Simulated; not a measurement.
Theory: DFT PBE, scalar-relativistic, plane waves, PAW. All cells share a 420 eV cutoff and Γ-centred k meshes spaced about 0.3 Å⁻¹ or finer (0.25 for metals, 2π included). Collinear spin in cells that started with moments and kept them past the coarse steps, no spin elsewhere.

These are static total energies at zero pressure. All come from trial cells, and lower structures may exist.

Question: Order these relaxed structures of CaRu2O4 by energy, lowest first, with the energy over the lowest of them.
A.

```
CELL_PARAMETERS angstrom
4.60295 0.00000 0.00000
0.00000 3.21628 0.00000
-0.05413 0.00000 5.73659
ATOMIC_POSITIONS crystal
Ca 0.00000 0.00000 0.50000
Ru 0.00000 0.00000 0.00000
Ru 0.50000 0.50000 0.00000
O 0.13072 0.50000 0.78798
O 0.86928 0.50000 0.21202
O 0.63392 0.00000 0.79202
O 0.36608 0.00000 0.20798
```

B.

```
CELL_PARAMETERS angstrom
0.00000 4.46974 4.46974
4.46974 0.00000 4.46974
4.46974 4.46974 0.00000
ATOMIC_POSITIONS crystal
Ca 0.50000 0.50000 0.50000
Ca 0.75000 0.75000 0.75000
Ru 0.12500 0.12500 0.12500
Ru 0.62500 0.12500 0.12500
Ru 0.12500 0.62500 0.12500
Ru 0.12500 0.12500 0.62500
O 0.89292 0.32123 0.89292
O 0.92877 0.35708 0.35708
O 0.89292 0.89292 0.32123
O 0.35708 0.92877 0.35708
O 0.32123 0.89292 0.89292
O 0.35708 0.35708 0.92877
O 0.35708 0.35708 0.35708
O 0.89292 0.89292 0.89292
```

Answer: A (0 meV/atom), B (13 meV/atom). Forms: A P2/m, no spin; B spinel type, Fd-3m, moments up to 0.7 μB. Counting O atoms around Ca and Ru (those within 1.25 times the shortest such distance or 1.15 times the sum of covalent radii): A has Ca 6, Ru 6; B has Ca 4, Ru 6.

For metals, differences of a few meV/atom aren't resolved. Another magnetic order may lie lower. The P2/m cell has imaginary phonons, to 153i cm⁻¹ on its k mesh, which in a cell without a gap can be an artefact. Without a clear test, and held by symmetry: Fd-3m. Some types were kept out of the candidates beforehand, so the set may lack a known form.

Timing: 4 of the runs behind this (PBE cell relaxation; inputs of 7 to 14 atoms) needed 1.9 to 5.6 min of wall time each, on one thread of Intel Xeon at 2.5 GHz (Skylake/Cascade Lake). Launch command: `dft run input.yaml --threads 1 --pin off --max-ram 2560MiB --backend cpu --events-out ev --progress --plain --runs-dir out`. The hosts were shared, and the program was a development build.
